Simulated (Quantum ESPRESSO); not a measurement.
# MnS (Rambergite): parallel and opposed starts

Does MnS (Rambergite) prefer parallel or opposed moments?

Program: Quantum ESPRESSO 7.5. Level of theory: PBE with U = 4 eV on Mn d (ortho-atomic projectors); plane waves with GBRV 1.5 PBE potentials, no spin-orbit coupling. Results are calculated unless marked as measured.

The database entry behind the starting cell differs from later determinations by our own check (about 0.3 % short against later determinations), so it need not match the best structure at ambient conditions.

## Step 1: The starting structure

It takes space group P6_3mc (No. 186, hexagonal). The conventional cell has a = 3.976 Å, b = 3.976 Å, c = 6.432 Å, α = 90.00°, β = 90.00°, γ = 120.00°. Mn has 4 S at 2.41 to 2.48 Å nearest. S has 4 Mn at 2.41 to 2.48 Å nearest. Farther neighbours and most contacts between anions are not listed.

Coordinates:

```cif
data_structure
_symmetry_space_group_name_H-M 'P6_3mc'
_symmetry_Int_Tables_number 186
_cell_length_a 3.9760
_cell_length_b 3.9760
_cell_length_c 6.4320
_cell_angle_alpha 90.000
_cell_angle_beta 90.000
_cell_angle_gamma 120.000
_cell_volume 88.06
loop_
_atom_site_label
_atom_site_type_symbol
_atom_site_symmetry_multiplicity
_atom_site_Wyckoff_symbol
_atom_site_fract_x
_atom_site_fract_y
_atom_site_fract_z
_atom_site_occupancy
Mn1 Mn 2 b 0.33333 0.66667 0.00000 1
S1 S 2 b 0.33333 0.66667 0.38500 1
```

The cell comes from the Crystallography Open Database.

## Step 2: Run 1, typed as ferro ++

The signs are those of the starting moments on the seeded atoms, the atoms that are given a moment.

The input, pw.in:

```
&CONTROL
  calculation = 'scf'
  prefix = 'pwscf'
  outdir = './tmp'
  pseudo_dir = './pseudo'
  disk_io = 'nowf'
/
&SYSTEM
  ibrav = 0
  celldm(1) = 8
  nat = 4
  ntyp = 2
  ecutwfc = 40
  ecutrho = 280
  nbnd = 34
  occupations = 'smearing'
  smearing = 'fd'
  degauss = 0.00734986
  nspin = 2
  starting_magnetization(1) = 0.3
  starting_magnetization(2) = 0
/
&ELECTRONS
  conv_thr = 8d-09
  electron_maxstep = 150
  mixing_beta = 0.3
/
ATOMIC_SPECIES
Mn     54.9380 mn_pbe_v1.5.uspp.F.UPF
S      32.0600 s_pbe_v1.4.uspp.F.UPF
CELL_PARAMETERS alat
   0.9391938839390    0.0000000000000    0.0000000000000
  -0.4695969419695    0.8133657625591    0.0000000000000
   0.0000000000000    0.0000000000000    1.5193398041991
ATOMIC_POSITIONS crystal
Mn      0.3333333333    0.6666666667    0.0000000000
Mn      0.6666666667    0.3333333333    0.5000000000
S       0.3333333333    0.6666666667    0.3850000000
S       0.6666666667    0.3333333333    0.8850000000
K_POINTS automatic
10 10 6 0 0 0
HUBBARD {ortho-atomic}
U Mn-3d 4.0000
```

Run with:

```sh
OMP_NUM_THREADS=1 mpirun -n 8 pw.x -nk 8 -in pw.in > pw.out
```

The program printed:

```text
Program PWSCF v.7.5 starts

     Message from routine setup:
     using ibrav=0 with symmetry is DISCOURAGED, use correct ibrav instead

     K-points division:     npool     =       8
     Subspace diagonalization in iterative solution of the eigenvalue problem:

     G-vector sticks info
     --------------------
     sticks:   dense  smooth     PW     G-vecs:    dense   smooth      PW
     Sum        1075     625    187                46931    20269    3297

     Using Slab Decomposition

     bravais-lattice index     =            0
     lattice parameter (alat)  =       8.0000  a.u.
     unit-cell volume          =     594.2457 (a.u.)^3
     number of atoms/cell      =            4
     number of atomic types    =            2
     number of electrons       =        42.00
     number of Kohn-Sham states=           34
     kinetic-energy cutoff     =      40.0000  Ry
     charge density cutoff     =     280.0000  Ry
     scf convergence threshold =      8.0E-09
     mixing beta               =       0.3000
     number of iterations used =            8  plain     mixing
     Exchange-correlation=  SLA  PW   PBX  PBC
                           (   1   4   3   4   0   0   0)
     Hubbard projectors: ortho-atomic
     Hubbard parameters of DFT+U (Dudarev formulation) in eV:
     U(Mn-3d) =  4.0000

     Internal variables: lda_plus_u =T, lda_plus_u_kind = 0

     Internal variables: orbital_resolved =F, hub_pot_fix =F, apply_U = F

     celldm(1)=   8.000000  celldm(2)=   0.000000  celldm(3)=   0.000000
     celldm(4)=   0.000000  celldm(5)=   0.000000  celldm(6)=   0.000000

     crystal axes: (cart. coord. in units of alat)
               a(1) = (   0.939194   0.000000   0.000000 )
               a(2) = (  -0.469597   0.813366   0.000000 )
               a(3) = (   0.000000   0.000000   1.519340 )

     reciprocal axes: (cart. coord. in units 2 pi/alat)
               b(1) = (  1.064743  0.614730 -0.000000 )
               b(2) = (  0.000000  1.229459  0.000000 )
               b(3) = (  0.000000 -0.000000  0.658181 )

     PseudoPot. # 1 for Mn read from file:
     mn_pbe_v1.5.uspp.F.UPF
     Pseudo is Ultrasoft + core correction, Zval = 15.0
     Generated by new atomic code, or converted to UPF format
     Using radial grid of  859 points,  6 beta functions with:
                l(1) =   0
                l(2) =   0
                l(3) =   1
                l(4) =   1
                l(5) =   2
                l(6) =   2
     Q(r) pseudized with  8 coefficients,  rinner =    0.950   0.950   0.950
                                                       0.950   0.950

     PseudoPot. # 2 for S  read from file:
     s_pbe_v1.4.uspp.F.UPF
     Pseudo is Ultrasoft + core correction, Zval =  6.0
     Generated by new atomic code, or converted to UPF format
     Using radial grid of  907 points,  6 beta functions with:
                l(1) =   0
                l(2) =   0
                l(3) =   1
                l(4) =   1
                l(5) =   2
                l(6) =   2
     Q(r) pseudized with  8 coefficients,  rinner =    1.300   1.300   1.300
                                                       1.300   1.300

     atomic species   valence    mass     pseudopotential
     Mn               15.00    54.93800     Mn( 1.00)
     S                 6.00    32.06000     S ( 1.00)

     Starting magnetic structure
     atomic species   magnetization
     Mn              0.300
     S               0.000

     12 Sym. Ops. (no inversion) found ( 6 have fractional translation)

   Cartesian axes

     site n.     atom                  positions (alat units)
         1        Mn     tau(   1) = (  -0.0000000   0.5422438   0.0000000  )
         2        Mn     tau(   2) = (   0.4695969   0.2711219   0.7596699  )
         3        S      tau(   3) = (  -0.0000000   0.5422438   0.5849458  )
         4        S      tau(   4) = (   0.4695969   0.2711219   1.3446157  )

     number of k points=    56  Fermi-Dirac smearing, width (Ry)=  0.0073
                       cart. coord. in units 2pi/alat
        k(    1) = (   0.0000000   0.0000000   0.0000000), wk =   0.0016667
        k(    2) = (   0.0000000   0.0000000   0.1096968), wk =   0.0033333
        k(    3) = (   0.0000000   0.0000000   0.2193935), wk =   0.0033333
        k(    4) = (   0.0000000   0.0000000  -0.3290903), wk =   0.0016667
        k(    5) = (   0.0000000   0.1229459   0.0000000), wk =   0.0100000
        [... 51 further k-points ...]

     Dense  grid:    46931 G-vectors     FFT dimensions: (  45,  45,  72)

     Smooth grid:    20269 G-vectors     FFT dimensions: (  32,  32,  50)

     Check: negative core charge=   -0.000033
     Generating pointlists ...
     new r_m :   0.2350 (alat units)  1.8800 (a.u.) for type    1
     new r_m :   0.2350 (alat units)  1.8800 (a.u.) for type    2

     Initial potential from superposition of free atoms

     starting charge      40.9998, renormalised to      42.0000

     STARTING HUBBARD OCCUPATIONS:

     =================== HUBBARD OCCUPATIONS ===================
     ------------------------ ATOM    1 ------------------------
     Tr[ns(  1)] (up, down, total) =   5.00000  0.00000  5.00000
     Atomic magnetic moment for atom   1 =   5.00000
     [... lines left out ...]
     ------------------------ ATOM    2 ------------------------
     Tr[ns(  2)] (up, down, total) =   5.00000  0.00000  5.00000
     Atomic magnetic moment for atom   2 =   5.00000
     [... lines left out ...]
     Number of occupied Hubbard levels =   10.0000

     Atomic wfc used for Hubbard projectors are orthogonalized

     Starting wfcs are   34 randomized atomic wfcs

     Self-consistent Calculation

     iteration #  1     ecut=    40.00 Ry     beta= 0.30
     Davidson diagonalization with overlap
     ethr =  1.00E-02,  avg # of iterations =  4.5

     =================== HUBBARD OCCUPATIONS ===================
     ------------------------ ATOM    1 ------------------------
     Tr[ns(  1)] (up, down, total) =   4.84254  0.14019  4.98273
     Atomic magnetic moment for atom   1 =   4.70235
     [... lines left out ...]
     ------------------------ ATOM    2 ------------------------
     Tr[ns(  2)] (up, down, total) =   4.84254  0.14019  4.98273
     Atomic magnetic moment for atom   2 =   4.70235
     [... lines left out ...]
     Number of occupied Hubbard levels =    9.9655

     total energy              =    -470.47590744 Ry
     estimated scf accuracy    <       0.98164898 Ry

     total magnetization       =    10.00 Bohr mag/cell
     absolute magnetization    =    10.00 Bohr mag/cell

     iteration #  2     ecut=    40.00 Ry     beta= 0.30
     Davidson diagonalization with overlap
     ethr =  2.34E-03,  avg # of iterations =  1.8

     total energy              =    -470.63701727 Ry
     estimated scf accuracy    <       0.05402806 Ry

     total magnetization       =    10.00 Bohr mag/cell
     absolute magnetization    =    10.00 Bohr mag/cell

     iteration #  3     ecut=    40.00 Ry     beta= 0.30
     Davidson diagonalization with overlap
     ethr =  1.29E-04,  avg # of iterations =  4.6

     negative rho (up, down):  0.000E+00 9.076E-04

     total energy              =    -470.65561686 Ry
     estimated scf accuracy    <       0.01959419 Ry

     total magnetization       =    10.00 Bohr mag/cell
     absolute magnetization    =    10.00 Bohr mag/cell

     [... further iterations left out ...]

     iteration #  8     ecut=    40.00 Ry     beta= 0.30
     Davidson diagonalization with overlap
     ethr =  1.06E-08,  avg # of iterations =  3.5

     negative rho (up, down):  0.000E+00 1.051E-03

     total energy              =    -470.65757326 Ry
     estimated scf accuracy    <       0.00000020 Ry

     total magnetization       =    10.00 Bohr mag/cell
     absolute magnetization    =    10.00 Bohr mag/cell

     iteration #  9     ecut=    40.00 Ry     beta= 0.30
     Davidson diagonalization with overlap
     ethr =  4.85E-10,  avg # of iterations =  3.6

     negative rho (up, down):  0.000E+00 1.050E-03

     total energy              =    -470.65757360 Ry
     estimated scf accuracy    <       0.00000018 Ry

     total magnetization       =    10.00 Bohr mag/cell
     absolute magnetization    =    10.00 Bohr mag/cell

     iteration # 10     ecut=    40.00 Ry     beta= 0.30
     Davidson diagonalization with overlap
     ethr =  4.34E-10,  avg # of iterations =  1.9

     negative rho (up, down):  0.000E+00 1.049E-03

     total energy              =    -470.65757367 Ry
     estimated scf accuracy    <       0.00000002 Ry

     total magnetization       =    10.00 Bohr mag/cell
     absolute magnetization    =    10.00 Bohr mag/cell

     iteration # 11     ecut=    40.00 Ry     beta= 0.30
     Davidson diagonalization with overlap
     ethr =  4.53E-11,  avg # of iterations =  1.6

     negative rho (up, down):  0.000E+00 1.049E-03

     Magnetic moment per site  (integrated on atomic sphere of radius R)
     atom   1 (R=0.235)  charge= 12.8812  magn=  4.3559
     atom   2 (R=0.235)  charge= 12.8812  magn=  4.3559
     atom   3 (R=0.235)  charge=  4.2148  magn=  0.0491
     atom   4 (R=0.235)  charge=  4.2148  magn=  0.0491

     End of self-consistent calculation

     =================== HUBBARD OCCUPATIONS ===================
     ------------------------ ATOM    1 ------------------------
     Tr[ns(  1)] (up, down, total) =   4.95815  0.26083  5.21899
     Atomic magnetic moment for atom   1 =   4.69732
     [... lines left out ...]
     ------------------------ ATOM    2 ------------------------
     Tr[ns(  2)] (up, down, total) =   4.95815  0.26083  5.21899
     Atomic magnetic moment for atom   2 =   4.69732
     [... lines left out ...]
     Number of occupied Hubbard levels =   10.4380

     Number of k-points >= 100: set verbosity='high' to print the bands.

     the Fermi energy is     7.8663 ev

!    total energy              =    -470.65757371 Ry
     estimated scf accuracy    <          4.3E-09 Ry
     smearing contrib. (-TS)   =      -0.00000187 Ry
     internal energy E=F+TS    =    -470.65757184 Ry

     The total energy is F=E-TS. E is the sum of the following terms:
     one-electron contribution =    -316.53282354 Ry
     hartree contribution      =     169.11773717 Ry
     xc contribution           =     -70.45232658 Ry
     ewald contribution        =    -252.87415758 Ry
     Hubbard energy            =       0.08399869 Ry

     total magnetization       =    10.00 Bohr mag/cell
     absolute magnetization    =    10.00 Bohr mag/cell

     convergence has been achieved in  11 iterations

=------------------------------------------------------------------------------=
   JOB DONE.
=------------------------------------------------------------------------------=
```

Run time: 37 s. Hardware: 8 MPI ranks of Intel Xeon at 2.70GHz, shared host; peak memory 1.1 GiB; 4.8 min of CPU time.

Spin moment in the atom's sphere by atom:

```csv
atom,spin moment in the atom's sphere (μB)
Mn1,4.36
Mn2,4.36
S3,0.05
S4,0.05
```

This step gave:

* smearing term TS: 2.55e-5 eV
* magnetization: 10 μB
* absolute magnetization: 10 μB
* final state: ferromagnetic

Spin density in the ac plane at fractional y = 0.333, with atoms of Mn and S within 0.2 Å of it.

Ten even steps from '0' (0.0 e/Å³) to '9' (6.9 e/Å³), each cell a mean:
```
00000000000000
00000000000000
00000000000000
00000000000000
00000000000000
00000000000000
00000000000000
00000000000000
00000000111000
00000001464100
00000002797200
00000001585100
00000000222000
00000000000000
00000000000000
00000000000000
00000000000000
00000000000000
00000000000000
00000000000000
00000000000000
00000000000000
```
Columns run along a (4.0 Å), rows up along c (6.4 Å). Atoms in or near the plane, at fractional coordinates: Mn at (0.67, 0.50), S at (0.67, 0.88).

Valence density in the ac plane at fractional y = 0.333, with atoms of Mn and S within 0.2 Å of it. It is the smooth field of the valence electrons, not physical close to the nuclei.

Ten steps, logarithmic in the rise over the least value, from '_' (0 e/Å³) to '@' (17 e/Å³), each cell a mean:
```
..........::--====--====--::
....__....::--==------==--::
..______..::--==--==--==--::
..______..::--====--====--::
__________..::--======--::..
__________....::------::..__
____________....::::::....__
____________....::--::....__
____________..--++**++--..__
__________..::**%%@@%%**::..
............--##@@@@@@##--..
............--**@@@@@@**--..
..::::::....::==##%%##==::..
..::::::......::--==--::....
............__..........__..
..........__________________
____________________________
____________________________
____________________________
________________......______
____..____......::::::......
............::----------::..
```
Columns run along a (4.0 Å), rows up along c (6.4 Å). Atoms in or near the plane, at fractional coordinates: Mn at (0.67, 0.50), S at (0.67, 0.88).

(Part 1 of 3 ends here.)

[Logs and program files are shortened in this print: banners, set-up blocks, solver, clock and traceback lines can be left out without a mark of their own.]

[Logs are printed without paths, hosts, clocks, repeated set-up lines and the standing remarks that a program may print on its own settings, such as how far it seeks lower states.]

[Hosts, paths, dates, database ids (printed as entryN), source tags and the programs' standing remarks are cut or masked in the printed files.]

[Where a cell is said to come from a database of computed structures, the database is the Materials Project.]
